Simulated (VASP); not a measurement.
# Bi₂Te₃, refit of a machine-learned force field: which settings are enough?

Bi₂Te₃, R-3m (no. 166), 20 atoms in the cell. PBEsol with D3(BJ), machine-learned force field (refit); PAW potentials Bi, Te (PBE set). VASP 6.6.1.

Wanted: force error on test frames within 10 %.

Atoms in the training cell: 20; Temperature the field is meant for (K): 500.

The series start from ML_NHYP: 4; ML_SION1: 0.5; ML_AFILT2: 0.002; ML_LMAX2: 3; ML_EPS_LOW: 1e-11; ML_DESC_TYPE: 0. Each series keeps the choices made before it, and each single choice may use up half of a tolerance.

## ML_NHYP

| ML_NHYP | Force error on test frames (meV/Å) | Time for an MD step (ms) |
|---|---|---|
| 4 | 45.5 | 8.7 |
| 1 | 59.09 | 6.4 |
| 2 | 43.8 | 8.2 |
| 3 | 44.98 | 8.1 |
| 6 | 46.61 | 8.2 |

Chosen: 2, the value with the lowest error.

## ML_SION1

| ML_SION1 | Force error on test frames (meV/Å) | Time for an MD step (ms) |
|---|---|---|
| 0.5 | 43.8 | 8.2 |
| 0.2 | 53.65 | 7.7 |
| 0.3 | 50.35 | 7.8 |
| 0.7 | 43.02 | 7.1 |
| 1 | 49.3 | 6.0 |

Chosen: 0.7.

## ML_AFILT2

| ML_AFILT2 | Force error on test frames (meV/Å) | Time for an MD step (ms) |
|---|---|---|
| 0.002 | 43.02 | 7.1 |
| 0.0005 | 42.33 | 7.5 |
| 0.01 | 45.82 | 6.7 |
| 0.05 | 49.09 | 6.8 |

Chosen: 0.0005.

## ML_LMAX2

| ML_LMAX2 | Force error on test frames (meV/Å) | Time for an MD step (ms) |
|---|---|---|
| 1 | 55.4 | 5.0 |
| 2 | 46 | 6.7 |
| 3 | 42.33 | 7.5 |
| 4 | 41.4 | 9.1 |
| 6 (reference) | 41.24 | 12 |

Chosen: 3, the loosest value from which every tighter one stays within half of the tolerance.

## ML_EPS_LOW

| ML_EPS_LOW | Force error on test frames (meV/Å) | Time for an MD step (ms) |
|---|---|---|
| 1e-5 | 108.8 | 5.0 |
| 1e-7 | 60.36 | 5.4 |
| 1e-9 | 44.82 | 6.7 |
| 1e-11 | 42.33 | 7.5 |
| 1e-13 (reference) | 42.27 | 7.5 |

Chosen: 1e-11.

## ML_DESC_TYPE

| ML_DESC_TYPE | Force error on test frames (meV/Å) | Time for an MD step (ms) |
|---|---|---|
| 0 | 42.33 | 7.5 |
| 1 | 43.68 | 7.6 |

Chosen: 0; no other choice that stays within half of the tolerance saves 30 % of the time.

## All choices together

| Input | Force error on test frames (meV/Å) | Time for an MD step (ms) |
|---|---|---|
| Bayesian refit, no fast mode (naive) | 45.54 | 288 |
| chosen settings | 42.33 | 7.5 |
| reference settings throughout | 41.24 | 13 |

The tolerance is met.

## The input

INCAR.step1:
```
SYSTEM = Bi2Te3
  LCHARG = .False.
  LWAVE = .False.
  ML_AFILT2 = 5E-4
  ML_DESC_TYPE = 0
  ML_EPS_LOW = 1E-11
  ML_LMAX2 = 3
  ML_LMLFF = .True.
  ML_MODE = refit
  ML_NHYP = 2
  ML_SION1 = 0.7
```

INCAR.step2:
```
SYSTEM = Bi2Te3
  IBRION = 11
  ISIF = 2
  ISYM = 0
  LCHARG = .False.
  LWAVE = .False.
  ML_IERR = 1
  ML_LMLFF = .True.
  ML_MODE = run
  ML_OUTPUT_MODE = 1
  NSW = 14
```

INCAR.step3:
```
SYSTEM = Bi2Te3
  IBRION = 0
  ISIF = 2
  ISYM = 0
  LANGEVIN_GAMMA = 10 10
  LCHARG = .False.
  LWAVE = .False.
  MDALGO = 3
  ML_IERR = 50
  ML_LMLFF = .True.
  ML_MODE = run
  ML_OUTBLOCK = 10
  NBLOCK = 300
  NSW = 300
  POTIM = 3
  RANDOM_SEED = 135071 0 0
  TEBEG = 500
  TEEND = 500
```

KPOINTS:
```
k-points
0
Gamma
  1 1 1
```

POSCAR.step1:
```
Bi2Te3
1.0
   -4.3860000000     -2.5322582807     10.1656666667
    4.3860000000     -2.5322582807     10.1656666667
    0.0000000000      5.0645165613     10.1656666667
Bi Te
8 12
Direct
    0.6000000000      0.6000000000      0.6000000000
    0.1000000000      0.1000000000      0.6000000000
    0.1000000000      0.6000000000      0.1000000000
    0.6000000000      0.1000000000      0.1000000000
    0.4000000000      0.4000000000      0.4000000000
    0.9000000000      0.9000000000      0.4000000000
    0.9000000000      0.4000000000      0.9000000000
    0.4000000000      0.9000000000      0.9000000000
    0.7905000000      0.7905000000      0.7905000000
    0.2905000000      0.2905000000      0.7905000000
    0.2905000000      0.7905000000      0.2905000000
    0.7905000000      0.2905000000      0.2905000000
    0.2095000000      0.2095000000      0.2095000000
    0.7095000000      0.7095000000      0.2095000000
    0.7095000000      0.2095000000      0.7095000000
    0.2095000000      0.7095000000      0.7095000000
    0.0000000000      0.0000000000      0.0000000000
    0.5000000000      0.5000000000      0.0000000000
    0.5000000000      0.0000000000      0.5000000000
    0.0000000000      0.5000000000      0.5000000000
```

POSCAR.step2:
```
Bi2Te3
1.0
   -4.359322000000     -2.516856000000     10.103833000000
    4.359322000000     -2.516856000000     10.103833000000
    0.000000000000      5.033711000000     10.103833000000
Bi Te
8 12
Direct
    0.597734870000      0.649116840000      0.578978360000
    0.081450770000      0.158334680000      0.585811150000
    0.078507540000      0.676208430000      0.037061330000
    0.575954600000      0.153252270000      0.053101090000
    0.433518750000      0.425124350000      0.391836650000
    0.903470950000      0.911456820000      0.362199630000
    0.879668800000      0.446698980000      0.876423150000
    0.397408310000      0.929596340000      0.859796320000
    0.796893550000      0.823877010000      0.752405070000
    0.289882250000      0.318362860000      0.778024390000
    0.269895350000      0.844870470000      0.247098740000
    0.823410790000      0.315119010000      0.249181740000
    0.199657670000      0.275343810000      0.176205110000
    0.687448170000      0.765138780000      0.177456320000
    0.660098790000      0.280146130000      0.680969810000
    0.237186440000      0.757999190000      0.653268130000
   -0.005549980000      0.043488610000     -0.039741230000
    0.505691290000      0.539099180000     -0.040868790000
    0.481087140000      0.070516300000      0.441619450000
    0.014474530000      0.520708960000      0.473353610000
```

POSCAR.step3:
```
Bi2Te3
1.0
   -8.718643493847     -5.033711168209     20.207666106757
    8.718643493847     -5.033711168209     20.207666106757
    0.000000000000     15.101133504329     30.311499160136
Bi Te
96 144
Direct
    0.300000000000      0.300000000000      0.200000000000
    0.300000000000      0.300000000000      0.533333333300
    0.300000000000      0.300000000000      0.866666666700
    0.300000000000      0.800000000000      0.200000000000
    0.300000000000      0.800000000000      0.533333333300
    0.300000000000      0.800000000000      0.866666666700
    0.800000000000      0.300000000000      0.200000000000
    0.800000000000      0.300000000000      0.533333333300
    0.800000000000      0.300000000000      0.866666666700
    0.800000000000      0.800000000000      0.200000000000
    0.800000000000      0.800000000000      0.533333333300
    0.800000000000      0.800000000000      0.866666666700
    0.050000000000      0.050000000000      0.200000000000
    0.050000000000      0.050000000000      0.533333333300
    0.050000000000      0.050000000000      0.866666666700
    0.050000000000      0.550000000000      0.200000000000
    0.050000000000      0.550000000000      0.533333333300
    0.050000000000      0.550000000000      0.866666666700
    0.550000000000      0.050000000000      0.200000000000
    0.550000000000      0.050000000000      0.533333333300
    0.550000000000      0.050000000000      0.866666666700
    0.550000000000      0.550000000000      0.200000000000
    0.550000000000      0.550000000000      0.533333333300
    0.550000000000      0.550000000000      0.866666666700
    0.050000000000      0.300000000000      0.033333333300
    0.050000000000      0.300000000000      0.366666666700
    0.050000000000      0.300000000000      0.700000000000
    0.050000000000      0.800000000000      0.033333333300
    0.050000000000      0.800000000000      0.366666666700
    0.050000000000      0.800000000000      0.700000000000
    0.550000000000      0.300000000000      0.033333333300
    0.550000000000      0.300000000000      0.366666666700
    0.550000000000      0.300000000000      0.700000000000
    0.550000000000      0.800000000000      0.033333333300
    0.550000000000      0.800000000000      0.366666666700
    0.550000000000      0.800000000000      0.700000000000
    0.300000000000      0.050000000000      0.033333333300
    0.300000000000      0.050000000000      0.366666666700
    0.300000000000      0.050000000000      0.700000000000
    0.300000000000      0.550000000000      0.033333333300
    0.300000000000      0.550000000000      0.366666666700
    0.300000000000      0.550000000000      0.700000000000
    0.800000000000      0.050000000000      0.033333333300
    0.800000000000      0.050000000000      0.366666666700
    0.800000000000      0.050000000000      0.700000000000
    0.800000000000      0.550000000000      0.033333333300
    0.800000000000      0.550000000000      0.366666666700
    0.800000000000      0.550000000000      0.700000000000
    0.200000000000      0.200000000000      0.133333333300
    0.200000000000      0.200000000000      0.466666666700
    0.200000000000      0.200000000000      0.800000000000
    0.200000000000      0.700000000000      0.133333333300
    0.200000000000      0.700000000000      0.466666666700
    0.200000000000      0.700000000000      0.800000000000
    0.700000000000      0.200000000000      0.133333333300
    0.700000000000      0.200000000000      0.466666666700
    0.700000000000      0.200000000000      0.800000000000
    0.700000000000      0.700000000000      0.133333333300
    0.700000000000      0.700000000000      0.466666666700
    0.700000000000      0.700000000000      0.800000000000
    0.450000000000      0.450000000000      0.133333333300
[... 132 lines left out ...]
    0.000000000000      0.000000000000      0.333333333300
    0.000000000000      0.000000000000      0.666666666700
    0.000000000000      0.500000000000      0.000000000000
    0.000000000000      0.500000000000      0.333333333300
    0.000000000000      0.500000000000      0.666666666700
    0.500000000000      0.000000000000      0.000000000000
    0.500000000000      0.000000000000      0.333333333300
    0.500000000000      0.000000000000      0.666666666700
    0.500000000000      0.500000000000      0.000000000000
    0.500000000000      0.500000000000      0.333333333300
    0.500000000000      0.500000000000      0.666666666700
    0.250000000000      0.250000000000      0.000000000000
    0.250000000000      0.250000000000      0.333333333300
    0.250000000000      0.250000000000      0.666666666700
    0.250000000000      0.750000000000      0.000000000000
    0.250000000000      0.750000000000      0.333333333300
    0.250000000000      0.750000000000      0.666666666700
    0.750000000000      0.250000000000      0.000000000000
    0.750000000000      0.250000000000      0.333333333300
    0.750000000000      0.250000000000      0.666666666700
    0.750000000000      0.750000000000      0.000000000000
    0.750000000000      0.750000000000      0.333333333300
    0.750000000000      0.750000000000      0.666666666700
    0.250000000000      0.000000000000      0.166666666700
    0.250000000000      0.000000000000      0.500000000000
    0.250000000000      0.000000000000      0.833333333300
    0.250000000000      0.500000000000      0.166666666700
    0.250000000000      0.500000000000      0.500000000000
    0.250000000000      0.500000000000      0.833333333300
    0.750000000000      0.000000000000      0.166666666700
    0.750000000000      0.000000000000      0.500000000000
    0.750000000000      0.000000000000      0.833333333300
    0.750000000000      0.500000000000      0.166666666700
    0.750000000000      0.500000000000      0.500000000000
    0.750000000000      0.500000000000      0.833333333300
    0.000000000000      0.250000000000      0.166666666700
    0.000000000000      0.250000000000      0.500000000000
    0.000000000000      0.250000000000      0.833333333300
    0.000000000000      0.750000000000      0.166666666700
    0.000000000000      0.750000000000      0.500000000000
    0.000000000000      0.750000000000      0.833333333300
    0.500000000000      0.250000000000      0.166666666700
    0.500000000000      0.250000000000      0.500000000000
    0.500000000000      0.250000000000      0.833333333300
    0.500000000000      0.750000000000      0.166666666700
    0.500000000000      0.750000000000      0.500000000000
    0.500000000000      0.750000000000      0.833333333300
```

POSCAR.test.step2:
```
  0.589171770000    0.667919670000    0.521981020000
  0.101455580000    0.171724740000    0.551674680000
  0.109514710000    0.649753770000    0.050200140000
  0.585422950000    0.157432730000    0.033056970000
  0.385326340000    0.428769580000    0.359825580000
  0.902328140000    0.938915130000    0.361026530000
  0.888481800000    0.415529980000    0.891855720000
  0.404020040000    0.950304660000    0.819593650000
  0.785760740000    0.824027610000    0.740835010000
  0.322322820000    0.304931660000    0.734957750000
  0.287162920000    0.834410750000    0.225714740000
  0.770621380000    0.321114780000    0.266382210000
  0.210588390000    0.266209150000    0.154396650000
  0.736126620000    0.744559550000    0.135335830000
  0.731135830000    0.250902660000    0.627741290000
  0.174652600000    0.798040860000    0.662992160000
  0.003111090000    0.051414160000   -0.056716030000
  0.517177560000    0.521157550000   -0.053202600000
  0.521759340000    0.060588130000    0.425464810000
 -0.015562810000    0.582268250000    0.439015910000

  0.577592760000    0.628415330000    0.570987900000
  0.076737880000    0.156795630000    0.528894300000
  0.126670420000    0.649474070000    0.019502130000
  0.588250130000    0.129690220000    0.049948560000
  0.391679190000    0.423870510000    0.340046470000
  0.849419030000    0.966924430000    0.353500540000
  0.907901710000    0.432445060000    0.818713970000
  0.404087210000    0.927927670000    0.860853040000
  0.801465950000    0.806476410000    0.728286410000
  0.289925420000    0.308794610000    0.739333550000
  0.285376790000    0.807678660000    0.249387290000
  0.778825410000    0.343262120000    0.226982660000
  0.210814090000    0.245713770000    0.154560310000
  0.723559260000    0.724716210000    0.159022160000
  0.695925180000    0.247398880000    0.655578350000
  0.199178600000    0.745024720000    0.661019030000
 -0.024230440000    0.051203830000   -0.046405080000
  0.518398020000    0.527668050000   -0.068486220000
  0.488736030000    0.018684730000    0.450314900000
 -0.016235880000    0.582938580000    0.417686330000

  0.593319930000    0.627909620000    0.558726410000
  0.149775630000    0.120004380000    0.529909860000
  0.092099240000    0.624323000000    0.059535260000
  0.604894260000    0.131856630000    0.045078680000
  0.372733140000    0.452232200000    0.350095570000
  0.928492790000    0.915258770000    0.322653560000
  0.880779610000    0.437355190000    0.879637550000
  0.424837290000    0.945120540000    0.797194160000
  0.795880560000    0.823237350000    0.735099010000
  0.287618080000    0.331844220000    0.733029640000
  0.298342650000    0.816235250000    0.222353260000
  0.760323960000    0.297960850000    0.265920540000
  0.230256180000    0.221727720000    0.153416530000
  0.700249760000    0.746024180000    0.168102380000
  0.710925970000    0.243664650000    0.669336220000
  0.203612110000    0.730696660000    0.685731930000
  0.028388440000    0.024812990000   -0.073465970000
  0.485702160000    0.520371860000   -0.032904550000
  0.534562130000    0.021089970000    0.430249300000
 -0.036447190000    0.522660840000    0.481542830000

  0.578829160000    0.580529700000    0.596235910000
  0.089650400000    0.142642400000    0.557095270000
  0.073475260000    0.621499140000    0.073643150000
  0.574068250000    0.124685400000    0.075614780000
  0.366376260000    0.422063960000    0.386917790000
  0.917599900000    0.900757250000    0.358591630000
  0.864179670000    0.396451700000    0.910922680000
  0.401503390000    0.925797350000    0.836882860000
  0.763423090000    0.811378010000    0.757424190000
  0.286371350000    0.315645720000    0.754845660000
  0.304442240000    0.801555840000    0.250400450000
  0.764872680000    0.299710110000    0.279162380000
  0.182845940000    0.234849270000    0.184510630000
  0.678695600000    0.741528660000    0.189177590000
  0.705612000000    0.196222640000    0.692272890000
  0.192799740000    0.719111190000    0.699430220000
 -0.024390120000    0.016019650000   -0.024280210000
  0.457723810000    0.532297140000   -0.022644920000
  0.486355980000    0.016687220000    0.461685740000
 -0.027622060000    0.525138220000    0.484604220000

  0.574793400000    0.609828210000    0.582555650000
  0.077458630000    0.113778860000    0.563283050000
  0.069382360000    0.639159200000    0.082647540000
  0.570188430000    0.114630220000    0.090121430000
  0.379621090000    0.427750630000    0.405546880000
  0.914288530000    0.913164070000    0.331369400000
  0.852363680000    0.434069920000    0.905043670000
  0.393319730000    0.935489600000    0.844774510000
  0.821713380000    0.789849430000    0.723697200000
  0.262718270000    0.300089350000    0.796566480000
  0.316411480000    0.794132460000    0.235032160000
  0.787001860000    0.288167350000    0.280644090000
  0.200599010000    0.216063330000    0.172118580000
  0.705920320000    0.739406440000    0.154539700000
  0.683766630000    0.238708420000    0.687387580000
  0.212644150000    0.717842620000    0.666945740000
 -0.020149890000    0.033749060000   -0.056853660000
  0.475642190000    0.534570750000   -0.027990700000
  0.497166370000    0.021156590000    0.445263170000
  0.021538670000    0.486754490000    0.463761020000

  0.565791050000    0.659346760000    0.537319960000
  0.062930910000    0.172357970000    0.499901700000
  0.087906050000    0.635999200000    0.056185330000
  0.604062750000    0.133270940000    0.036220840000
  0.367663150000    0.443018430000    0.337986370000
  0.886550600000    0.911082710000    0.344483640000
  0.898796560000    0.417515250000    0.854269080000
  0.399629840000    0.935329740000    0.819024550000
  0.789570450000    0.824633690000    0.728617780000
  0.295816660000    0.318545740000    0.711804210000
  0.251699900000    0.842114510000    0.223422140000
  0.769015160000    0.323869200000    0.228646670000
  0.219117980000    0.281640360000    0.090270440000
 [... further structures ...]
```

Commands (each step's output is kept before the next begins):
```
cat potpaw_PBE.64/Bi/POTCAR potpaw_PBE.64/Te/POTCAR > POTCAR
cp ../ML_AB.train ML_AB
cp INCAR.step1 INCAR
cp POSCAR.step1 POSCAR
mpirun -np 8 vasp_gam > vasp.out
cp ML_FFN ML_FF
# POSCAR.test: 13 further structures after the one in POSCAR, taken evenly from XDATCAR of a force-field run
cp INCAR.step2 INCAR
cp POSCAR.step2 POSCAR
mpirun -np 8 vasp_gam < POSCAR.test > vasp.out
cp INCAR.step3 INCAR
cp POSCAR.step3 POSCAR
mpirun -np 8 vasp_gam > vasp.out
```

Limits: The settings are judged on half of the 14 test frames, all at one temperature; the other half is kept to check the outcome.

The chosen input took VASP 6.6.1 23 s on 8 cores (AMD EPYC 9R14 (Zen 4)), a shared host.

## An input that fails: weight of the radial descriptor out of range

It runs to its end, but against the unchanged starting input it is off by 54 % in the force error on test frames.

Changes against the starting input:
```
(step 1)
+ ML_W1 = 1.5
```
